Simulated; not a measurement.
An input:

```yaml
crystal:
  lattice:
    - [-1.7468817898, 1.7468817898, 1.7468817898]
    - [1.7468817898, -1.7468817898, 1.7468817898]
    - [1.7468817898, 1.7468817898, -1.7468817898]
  atoms:
    - { symbol: As, position: [0.0, 0.0, 0.0] }
hamiltonian:
  xc: pbe
  pseudopotentials:
    kind: paw
    paw:
      As: "pseudopotentials/As.paw"
basis:
  ecutwfc: 420
  fft_grid_basis: typed
kpoints:
  mp_grid: { grid: [15, 15, 15], shift: [0, 0, 0] }
magnetization:
  spin_polarized: false
scf:
  occupations: { method: fermi_dirac, width: 0.1 }
  lower_state_search: "off"
output:
  stress: true
```

and its output:

```
Engine: dft, x86_64-unknown-linux-gnu
Pseudopotentials: kind: paw
Pseudopotential: As, paw, valence charge 15, recommended cutoff 420 eV (normal) 
Functional definition: PBE
  parameter kappa = 0.804
  parameter beta = 0.06672455060314922
  exchange = pbe_x(kappa = kappa, mu = beta*pi^2/3)
  correlation = pbe_c(beta = beta)
Crystal: 1 atoms, lattice volume = 21.323 Å³
Basis set: ecut = 420 eV, 429 PW (Γ)
Bands: 12, of which v1, the nominal top of the filled ones, is band 8 counted from 1 (7 counted from 0)
Symmetry: 48 space group operations
Space group: Im-3m (ITA 229), of the structure as read, at distance tolerance 2.8e-5 Å
k-points: 120 of 3375
Non-local potential: As, projectors of the file, l = 0: 2, l = 1: 2, l = 2: 3, l = 3: 1
PAW form: soft (Blöchl's): semilocal exchange-correlation on the pseudo side does not see the compensation charge
PAW one-centre angular grid: As, 590 points (default); XC on 64 Gauss nodes
Initial density: superposition of atomic densities (neutral atoms: chi_scale 0, normalization atom), corrected by the library's trained network
Initial wavefunctions: pseudopotential atomic-orbital guess
Functional: x = pbe(κ = 0.804, μ = 0.2195149727645171), c = pbe(β = 0.06672455060314922)
SCF iter   1: F=—  HF=-4855.643201 eV  |F-HF|=—  |Δ(HF+E_count)|=         —  Δρ=1.12e-3  dr2=1.39e-4  ethr=1.77e-3  ⟨swp⟩=5.0  Hψ=8569  notcnv=0
SCF iter   2: F=—  HF=-4855.643213 eV  |F-HF|=—  |Δ(HF+E_count)|=   1.28e-5  Δρ=5.80e-4  dr2=2.84e-5  ethr=9.24e-7  ⟨swp⟩=2.1  Hψ=3161  notcnv=0
SCF iter   3: F=—  HF=-4855.643259 eV  |F-HF|=—  |Δ(HF+E_count)|=   4.54e-5  Δρ=3.50e-4  dr2=1.21e-5  ethr=1.89e-7  ⟨swp⟩=2.0  Hψ=2313  notcnv=0
SCF iter   4: F=—  HF=-4855.643281 eV  |F-HF|=—  |Δ(HF+E_count)|=   2.17e-5  Δρ=6.08e-5  dr2=5.49e-7  ethr=8.05e-8  ⟨swp⟩=2.0  Hψ=1728  notcnv=0
iter 5 did not close the SCF: its close was put off for the readings that it lacked (scf_convergence_deferred on its scf_iter line)
SCF iter   5: F=-4855.643281 eV  HF=-4855.643281 eV  |F-HF|=2.85e-8  |Δ(HF+E_count)|=   3.74e-8  Δρ=1.48e-5  dr2=2.04e-8  ethr=3.66e-9  ⟨swp⟩=2.0  Hψ=2320  notcnv=0
SCF iter   6: F=-4855.643281 eV  HF=-4855.643281 eV  |F-HF|=1.64e-10  |Δ(HF+E_count)|=   3.32e-8  Δρ=1.24e-6  dr2=1.73e-10  ethr=1.36e-10  ⟨swp⟩=1.5  Hψ=4292  notcnv=0
SCF 1 converged in 6 iterations: F = -4855.643281 eV  dr2 = 1.73e-10
SCF converged after 6 iterations
Free energy (F): -4855.643281 eV
Harris-Foulkes:  -4855.643281 eV  (|F-HF|=1.64e-10)
Internal energy: -4855.621279 eV  (E = F + TS)
E sigma→0 (E₀):  -4855.632280 eV
Entropy (-TS):   -0.022002 eV (-22.002 meV/atom)
Fermi energy:    10.566329 eV
--- Per-component energies (eV) ---
  E_band       = -231.579973
  E_kinetic    = 100.249042
  E_local      = -1553.417844  (includes V_loc(G=0)·N_el)
  E_nonlocal   = -671.124689
  E_hartree    = 868.476049
  E_xc         = -78.345441
  E_vxc        = -78.013728  (∫ρ·V_xc dr)
  E_paw        = -1834.047991  (= ΣΔE_a)
  E_vpaw       = 233.775571  (= ΣTr[D̂ρ^β])
  E_aug_tail   = 0.000008  (compensation charges beyond the density's cutoff)
  E_ewald      = -1687.410412
  E_smearing   = -0.022002  (= −TS)
  E_closure    = -0.000000  (closes the sum)
  Σ components = -4855.643281   (vs F -4855.643281, Δ=0.00e0)
--- Stress (GPa, compression-positive) ---
       -7.104772      -0.000000      -0.000000
       -0.000000      -7.104772      -0.000000
       -0.000000      -0.000000      -7.104772
  P = ⅓ Tr σ = -7.1048 GPa (-71.048 kbar)
```

Launched by

```sh
dft run input.yaml --threads 1 --pin off --max-ram 3584MiB --backend cpu --events-out ev --progress --plain --runs-dir out
```

On 1 thread of Intel(R) Xeon(R) Platinum 8259CL CPU @ 2.50GHz (Skylake/Cascade Lake) (shared host) this took about 3.3 s of wall time and 2.9 s of CPU time.
